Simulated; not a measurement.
Level of theory: DFT PBE, scalar-relativistic, plane waves, PAW. Settings: cutoff 420 eV, Γ-centred meshes spaced at most about 0.3 Å⁻¹, and about 0.25 Å⁻¹ or finer for metals (2π included), Gaussian smearing. No spin polarisation.

All energies are static (0 K, no zero-point motion).

Problem. Order these relaxed structures of YLu2O4 by energy, lowest first, with the energy over the lowest of them.
A.

```
CELL_PARAMETERS angstrom
3.94087 0.00000 0.00000
0.00000 3.94087 0.00000
0.00000 0.00000 8.48052
ATOMIC_POSITIONS crystal
Y 0.00000 0.00000 0.50000
Lu 0.50000 0.50000 0.76032
Lu 0.50000 0.50000 0.23968
O 0.50000 0.00000 0.66324
O 0.00000 0.50000 0.33676
O 0.00000 0.50000 0.66324
O 0.50000 0.00000 0.33676
```

B.

```
CELL_PARAMETERS angstrom
0.00000 4.74266 4.74266
4.74266 0.00000 4.74266
4.74266 4.74266 0.00000
ATOMIC_POSITIONS crystal
Y 0.50000 0.50000 0.50000
Y 0.75000 0.75000 0.75000
Lu 0.62500 0.12500 0.12500
Lu 0.12500 0.12500 0.12500
Lu 0.12500 0.12500 0.62500
Lu 0.12500 0.62500 0.12500
O 0.36452 0.90643 0.36452
O 0.90643 0.36452 0.36452
O 0.36452 0.36452 0.90643
O 0.36452 0.36452 0.36452
O 0.88548 0.34357 0.88548
O 0.88548 0.88548 0.88548
O 0.34357 0.88548 0.88548
O 0.88548 0.88548 0.34357
```

C.

```
CELL_PARAMETERS angstrom
5.67779 0.00000 0.00000
0.00000 3.34942 0.00000
-1.64481 0.00000 5.52144
ATOMIC_POSITIONS crystal
Y 0.00000 0.00000 0.00000
Lu 0.50000 0.00000 0.50000
Lu 0.00000 0.50000 0.50000
O 0.21579 0.00000 0.70996
O 0.74458 0.50000 0.72981
O 0.78421 0.00000 0.29004
O 0.25542 0.50000 0.27019
```

D.

```
CELL_PARAMETERS angstrom
1.87204 1.08082 8.81803
-1.87204 1.08082 8.81803
0.00000 -2.16164 8.81803
ATOMIC_POSITIONS crystal
Y 0.00000 0.00000 0.00000
Lu 0.78463 0.78463 0.78463
Lu 0.21537 0.21537 0.21537
O 0.12206 0.12206 0.12206
O 0.70327 0.70327 0.70327
O 0.87794 0.87794 0.87794
O 0.29673 0.29673 0.29673
```

Solution. D (0 meV/atom), B (42 meV/atom), A (82 meV/atom), C (100 meV/atom). Forms: D R-3m; B spinel type, Fd-3m; A P4/mmm; C P2/m. Counting O atoms around Lu and Y (those within 1.25 times the shortest such distance or 1.15 times the sum of covalent radii, 1.27 where that leaves under three; a plus sign parts nearer from farther groups): D has Y 6, Lu 4+1; B has Y 4, Lu 6; A has Y 8, Lu 4; C has Y 6, Lu 6. All come from invented guesses.

For metals, differences of a few meV/atom aren't resolved. In R-3m, P4/mmm, P2/m an odd number of electrons in the primitive cell allows no gap without spin; a larger cell or a magnetic state could open one. A magnetic state wasn't ruled out in cells without spin, among them R-3m, P4/mmm, P2/m. Cells relaxed within their symmetry can be saddle points. Some types were kept out of the candidates beforehand, so the set may lack a known form.
